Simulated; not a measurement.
**Two states of CaCrF6**

```
Cr Ca F
1.0
     2.70424    4.67844    0.00237
    -2.71360    4.68384    0.00759
    -0.00150   -3.11567    4.78249
Cr Ca F
1 1 6
Direct
  0.00569 0.99348 0.95758
  0.48561 0.53877 0.48262
  0.21147 0.59647 0.75348
  0.94207 0.21939 0.79928
  0.62741 0.95548 0.78693
  0.78229 0.34995 0.20549
  0.11597 0.79850 0.27328
  0.37707 0.09527 0.26522
```

Method: r2SCAN; PAW, plane waves to 500 eV, 4×4×4 (shifted by 0.5, 0, 0.5 steps) mesh, fermi-dirac occupations (width 0.1 eV), atoms fixed.

State A: no moments (no spin polarisation). State B: Cr1 up (collinear spin).

Problem. Compare the two self-consistent states.

Solution. State B is lower by 211.8 meV an atom at zero smearing; in free energy at this smearing B lies -190.3 meV an atom from A.

| state | free energy (meV/atom) | largest moment in a small sphere (μB) | net moment (μB/cell) | gap on mesh (eV) | pressure (GPa) | largest force (eV/Å) |
| --- | --- | --- | --- | --- | --- | --- |
| A | 190.3 | 0.00 | 0.00 | 0.03 (under the smearing) | -7.4 | 5.42 |
| B | 0.0 | 1.54 | 2.00 | 0.82 | -7.0 | 5.53 |

Origin: a strained cell with displaced atoms, so it need not be a known compound. Caveats: an odd or shifted mesh can miss the band edges, so this level's true gap may be smaller; atoms or cell far from equilibrium; the Fermi level lies in a narrow band between gaps, which spin or distortion may split; the k mesh is coarse if the cell is a metal.

Of two timed runs behind this (inputs of 8 atoms), the shorter took 57 s of wall time and the longer 2.1 min, on one thread (processor not recorded). The program was a development build.
